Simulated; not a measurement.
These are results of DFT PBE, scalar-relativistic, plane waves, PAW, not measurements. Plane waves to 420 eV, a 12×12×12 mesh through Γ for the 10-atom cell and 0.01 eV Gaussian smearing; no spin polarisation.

Energies over the elements count from the elements' standard structures at the same level, with no fitted energy shifts.

Problem. Give a relaxed trial structure of a trigonal narrow-gap semiconductor with formula Al₃In₂Sb₅, with a gap near 0.2 eV, a formation energy near −0.14 eV/atom and a density near 4.69 g/cm³, in a cell of 10 atoms. Its symmetry should be R3m (No. 160).

Solution. Al₃In₂Sb₅, space group R3m (No. 160). Al on its first site is surrounded by 4 Sb at 2.70–2.74 Å; Al on its second site has 4 Sb at 2.69–2.74 Å; around In on its first site lie 4 Sb at 2.81–2.85 Å; Sb on its first site has 4 Al at 2.70–2.74 Å; 6 more sites not described.

```
Al In Sb
1.0
     2.25645    1.30276   18.46425
    -2.25645    1.30276   18.46425
     0.00000   -2.60552   18.46425
Al In Sb
3 2 5
Direct
  0.99999 0.99999 0.99999
  0.39737 0.39737 0.39737
  0.60251 0.60251 0.60251
  0.79830 0.79830 0.79830
  0.20220 0.20220 0.20220
  0.04875 0.04875 0.04875
  0.44586 0.44586 0.44586
  0.84976 0.84976 0.84976
  0.25396 0.25396 0.25396
  0.65130 0.65130 0.65130
```

| Item | Value |
| --- | --- |
| Volume per atom | 32.57 Å³ |
| Density | 4.69 g/cm³ |
| Energy over the elements | −0.136 eV/atom |
| Gap on the 12×12×12 mesh of the 10-atom cell | 0.25 eV |

The structure comes from a generated guess, relaxed at this level; another structure or a mixture of phases may lie lower. The answer needn't be unique; the calculation gave this one.

These runs have no spin–orbit coupling, which can matter for Sb. Kohn–Sham gaps at this level usually fall short of measured ones. The missing spin–orbit coupling can work the other way here. Small gaps are read on the mesh alone, and bands can cross between its points. A structure relaxed within its symmetry needn't be a true minimum.

Wall-clock times with 10 atoms in the input, where recorded: PBE single point, 13 s; PBE cell relaxation (2 runs), 1.8 to 12 min each. They ran on 4 threads of Arm Neoverse V1. Launch command: `dft run input.yaml --threads 4 --pin off --max-ram 8192MiB --backend cpu --events-out ev --progress --plain --runs-dir out`. Each time covers all that its run computed. The hosts were shared with other jobs. The program was a development build.
